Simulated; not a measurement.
# Charge transition levels of an added Ga started as a split pair with a Ga atom in zincblende GaSb

Supercell of 65 atoms (a = 12.227 Å, b = 12.227 Å, c = 12.227 Å, α = 90.00°, β = 90.00°, γ = 90.00°), the single k point (¼, ¼, ¼) without its symmetry partners, the program with PAW and plane waves, without spin–orbit coupling. Each charge state was relaxed with PBEsol; where several starts ran, each row takes the lowest. The valence top and gap of the host come from its small cell on a dense mesh, with the band extrema sought between the mesh points, lined up by the mean potential. Energies hold the monopole and alignment terms (assumed dielectric constant 15.7) and put the Fermi level at the host's valence top.

PBEsol (host gap 0.00 eV):

```csv
charge,energy less that of q = +3 (eV),moment (μB),nearest atoms to the placed atom or the middle of the vacant sites (Å)
+3*,0.000,0 (no spin),"Ga 2.75, Ga 2.76, Ga 2.76, Ga 2.81"
+2*,-0.633,0.0,"Sb 2.61, Sb 2.71, Sb 2.71, Sb 2.72"
+1,-1.114,0 (no spin),"Sb 2.61, Sb 2.71, Sb 2.72, Sb 2.72"
0*,-0.784,0.6,"Sb 2.62, Sb 2.70, Sb 2.71, Sb 2.71"
−1,0.220,0 (no spin),"Sb 2.78, Sb 2.86, Sb 2.86, Ga 2.94"
```

Where do the PBEsol transition levels lie? A level (q/q′) is [E(q′) − E(q)]/(q − q′).

Among the charges computed, from the valence top: (+3/+2) at -0.63 eV (with a starred state), below the gap; (+2/+1) at -0.48 eV (with a starred state), below the gap; (+1/0) at 0.33 eV (with a starred state), above the gap; (0/−1) at 1.00 eV (with a starred state), above the gap.

* the charge sits partly or wholly in a band of the host, so this cell can't place a level with this state, and a match or miss with it says little.

A level within a few tenths of an eV of an edge may be shallow, or near the edge only because that functional's gap is too small. A cell of this size at one k point can't place a shallow carrier.

Each state relaxed from few starts and may have missed a lower structure; the structure can change with the charge, also beyond the atoms listed.

PBEsol closes or nearly closes the host's gap, so its charge states and levels have no sound basis.

Spin–orbit coupling would shift the host's band edges by tenths of an eV or more.

By PBEsol the host's top filled band at this k point lies 0.25 eV below the valence top and its lowest empty band 0.45 eV above the conduction edge. A charge in those bands shifts the levels by as much, and the point-charge term doesn't apply to it.

A level outside the gap means that one of its two charge states isn't stable for a Fermi level in the gap, in this cell.

Wall times, where recorded: PBEsol single point (4 runs, 2 to 64 atoms), 1.9 to 18 s each on 2 to 8 threads, plus one NVIDIA GB300 GPU for 2 of the runs; PBEsol relaxation (5 runs, 65 atoms), 10 to 67 s each on one NVIDIA GB200 or H100 GPU, with 4 to 11 threads. They ran on 2 to 11 threads of AMD EPYC 7R13 or Arm Neoverse V2 (where recorded), plus one NVIDIA GB200 or GB300 or H100 GPU for 7 of the runs. Launch command of the longest: `dft run in.yaml --threads 4 --pin off --max-ram 42750MiB --runs-dir r --events-out ev --progress --plain --backend cuda --devices 0, --max-vram 37GiB`. This isn't a like-for-like benchmark. Some machines were shared with other jobs. The program was a development build.
